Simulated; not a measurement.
**LaO (CsCl type): equation of state**

One table from this session's results is given with a row withheld; the runs are named, their logs left out.

Program: an electronic-structure code. Level of theory: DFT PBE, scalar-relativistic, plane waves, PAW. These are calculated values, not measurements.

## The system as given

The structure is cubic, space group Pm-3m (No. 221). The conventional cell has a = 3.160 Å, b = 3.160 Å, c = 3.160 Å, α = 90.00°, β = 90.00°, γ = 90.00°. Around La (site symmetry m-3m) lie 8 O at 2.74 Å. O (site symmetry m-3m) is surrounded by 8 La at 2.74 Å.

As a file:

```
La O
1.0
     3.16011    0.00000    0.00000
     0.00000    3.16011    0.00000
     0.00000    0.00000    3.16011
La O
1 1
Direct
  0.00000 0.00000 0.00000
  0.50000 0.50000 0.50000
```

An earlier run at PBE left this cell at 15.779 Å³/atom and -0.07 GPa (12×12×12 mesh).

Volume factors to run: 0.980, 1.020, 0.960, 1.040, 1.070, 1.100, 0.945.

Set-up of the first run:

input.yaml reads:

```yaml
crystal:
  lattice:
    - [3.1388962237, 0.0, 0.0]
    - [0.0, 3.1388962237, 0.0]
    - [0.0, 0.0, 3.1388962237]
  atoms:
    - { symbol: La, position: [0.0, 0.0, 0.0] }
    - { symbol: O, position: [0.5, 0.5, 0.5] }
basis:
  ecutwfc: 420
  ecutrho_ratio: 4
kpoints:
  mp_grid: { grid: [12, 12, 12] }
hamiltonian:
  xc: pbe
scf:
  occupations: { method: gaussian, width: 0.05 }
output:
  forces: true
  stress: true
  eigenvalues: true
```

The run is started by

```console
$ dft run input.yaml --threads 2 --pin off --max-ram 2662MiB --backend cpu --events-out ev --progress --plain --runs-dir out
```

Steps of the session up to this table: At 0.980 of the relaxed volume; At 1.020 of the relaxed volume; Scaling the volume by 0.960; Volume × 1.040; Volume × 1.070; Scaling the volume by 1.100; Scaling the volume by 0.945.

One table of the session follows, with a row left open; its other results are not shown here.

It belongs to the step «The fit». 

| volume (Å³/atom) | energy (meV/atom) | pressure (GPa) |
| --- | --- | --- |
| 14.911 | 19.54 | 7.68 |
| 15.148 | 9.94 | 5.33 |
| 15.463 | 2.36 | 2.48 |
| 15.779 | 0.00 | -0.07 |
| 16.094 | 2.44 | -2.35 |
| 16.410 | 9.12 | -4.39 |
| 16.883 | ? | ? |
| 17.357 | 50.40 | -9.32 |

Q: Estimate the row for volume (Å³/atom) = 16.883 from the others.

Worked estimate for «energy (meV/atom)». A straight line through the neighbours (16.410, 9.12) and (17.357, 50.40) gives 9.12 + (50.40 − 9.12) × (16.883 − 16.410) / (17.357 − 16.410) = 29.74; a parabola fitted to 3 rows on both sides gives 25.75.

**Answer.** energy (meV/atom): 26.15; pressure (GPa): -7.06. In «energy (meV/atom)» the line misses by +3.59 and the parabola by -0.40.

Timing: 8 of the runs behind this (PBE single point; inputs of 2 atoms) needed 1 to 7.3 s of wall time each (median 1.1 s), on 2 threads of Arm Neoverse V2. The hosts were shared, so the times are rough. The program was a development build.
